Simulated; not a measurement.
An input:

```yaml
crystal:
  lattice:
    - [-2.0359443451, 1.6758338235, 1.5003478271]
    - [1.6758338235, -2.0359443451, 1.5003478271]
    - [3.8043840358, 3.8043840358, -2.159890907]
  atoms:
    - { symbol: Li, position: [0.9575235877, 0.0424764123, 1.0] }
    - { symbol: Li, position: [0.7924764123, 0.2075235877, 0.5] }
hamiltonian:
  xc: lda
  pseudopotentials:
    kind: paw
    paw:
      Li: "pseudopotentials/Li.paw"
basis:
  ecutwfc: 420
  fft_grid_basis: typed
kpoints:
  mp_grid: { grid: [15, 15, 7], shift: [0, 0, 0] }
magnetization:
  spin_polarized: false
scf:
  occupations: { method: fermi_dirac, width: 0.1 }
  lower_state_search: "off"
output:
  stress: true
  write_density: true
  write_potential: true
  elf: true
  volumetric_format: npy
```

Output

```
Warning: the record states the generating functional pbe (its physics header spells it `PBE`), which answers neither for hamiltonian.xc's functional nor for the lda family's — results may be inconsistent (PPs are generated against a specific XC)
Engine: dft, aarch64-unknown-linux-gnu
Pseudopotentials: kind: paw
Pseudopotential: Li, paw, valence charge 3, recommended cutoff 420 eV (normal) 
Functional definition: SPW92
  exchange = slater_x
  correlation = pw_c
Crystal: 2 atoms, lattice volume = 39.486 Å³
Basis set: ecut = 420 eV, 777 PW (Γ)
Bands: 7, of which v1, the nominal top of the filled ones, is band 3 counted from 1 (2 counted from 0)
Symmetry: 4 space group operations
Space group: C2/c (ITA 15), of the structure as read, at distance tolerance 3.4e-5 Å
k-points: 424 of 1575
Non-local potential: Li, projectors of the file, l = 0: 3, l = 1: 2, l = 2: 1
PAW form: soft (Blöchl's): semilocal exchange-correlation on the pseudo side does not see the compensation charge
PAW one-centre angular grid: Li, 110 points (default); XC on 64 Gauss nodes
Initial density: superposition of atomic densities (neutral atoms: chi_scale 0, normalization atom), corrected by the library's trained network
Initial wavefunctions: pseudopotential atomic-orbital guess
Functional: x = slater, c = lda
SCF iter   1: F=—  HF=-403.304831 eV  |F-HF|=—  |Δ(HF+E_count)|=         —  Δρ=4.53e-3  dr2=2.19e-3  ethr=1.77e-3  ⟨swp⟩=3.6  Hψ=20024  notcnv=0
SCF iter   2: F=—  HF=-403.297302 eV  |F-HF|=—  |Δ(HF+E_count)|=   7.53e-3  Δρ=2.01e-3  dr2=4.50e-4  ethr=3.64e-5  ⟨swp⟩=2.3  Hψ=7597  notcnv=0
SCF iter   3: F=—  HF=-403.295956 eV  |F-HF|=—  |Δ(HF+E_count)|=   1.35e-3  Δρ=1.38e-4  dr2=3.10e-6  ethr=7.50e-6  ⟨swp⟩=2.0  Hψ=4263  notcnv=0
SCF iter   4: F=—  HF=-403.295961 eV  |F-HF|=—  |Δ(HF+E_count)|=   4.31e-6  Δρ=5.63e-6  dr2=8.93e-9  ethr=5.17e-8  ⟨swp⟩=1.8  Hψ=3444  notcnv=0
iter 5 did not close the SCF: its close was put off for the readings that it lacked (scf_convergence_deferred on its scf_iter line)
SCF iter   5: F=-403.295961 eV  HF=-403.295961 eV  |F-HF|=5.80e-12  |Δ(HF+E_count)|=   1.13e-8  Δρ=1.87e-7  dr2=1.37e-11  ethr=1.49e-10  ⟨swp⟩=1.9  Hψ=3536  notcnv=0
SCF iter   6: F=-403.295961 eV  HF=-403.295961 eV  |F-HF|=5.68e-14  |Δ(HF+E_count)|=  2.16e-12  Δρ=8.21e-9  dr2=2.34e-14  ethr=1.00e-12  ⟨swp⟩=2.8  Hψ=9943  notcnv=0
SCF 1 converged in 6 iterations: F = -403.295961 eV  dr2 = 2.34e-14
SCF converged after 6 iterations
Free energy (F): -403.295961 eV
Harris-Foulkes:  -403.295961 eV  (|F-HF|=5.68e-14)
Internal energy: -403.262440 eV  (E = F + TS)
E sigma→0 (E₀):  -403.279200 eV
Entropy (-TS):   -0.033521 eV (-16.760 meV/atom)
Fermi energy:    0.977646 eV
--- Per-component energies (eV) ---
  E_band       = -178.973160
  E_kinetic    = 42.517055
  E_local      = -261.944548  (includes V_loc(G=0)·N_el)
  E_nonlocal   = -66.158951
  E_hartree    = 77.496893
  E_xc         = -19.749917
  E_vxc        = -25.736123  (∫ρ·V_xc dr)
  E_paw        = -36.935358  (= ΣΔE_a)
  E_vpaw       = -22.644402  (= ΣTr[D̂ρ^β])
  E_aug_tail   = 0.000023  (compensation charges beyond the density's cutoff)
  E_ewald      = -138.487636
  E_smearing   = -0.033521  (= −TS)
  E_closure    = 0.000000  (closes the sum)
  Σ components = -403.295961   (vs F -403.295961, Δ=0.00e0)
--- Stress (GPa, compression-positive) ---
       -0.497997       0.090095       0.009861
        0.090095      -0.497997       0.009861
        0.009861       0.009861      -0.620501
  P = ⅓ Tr σ = -0.5388 GPa (-5.388 kbar)
--- Band table (eV; the first three rows and the last of 424) ---
  k-point 0: bands = ["-44.5762", "-44.5535", "-2.5503", "0.9674", "4.0498", "13.3832", "13.4659"]
  k-point 1: bands = ["-44.5751", "-44.5547", "-2.4594", "0.5076", "4.7322", "13.4730", "13.5544"]
  k-point 2: bands = ["-44.5719", "-44.5578", "-2.1868", "-0.3235", "6.2262", "12.4051", "13.7295"]
  k-point 423: bands = ["-44.5511", "-44.5494", "1.3742", "1.7672", "4.6389", "4.9176", "10.4163"]
```

The run behind this (2 atoms in its input) took 3.6 s (wall time) on 2 threads (processor not recorded). The program was a development build.
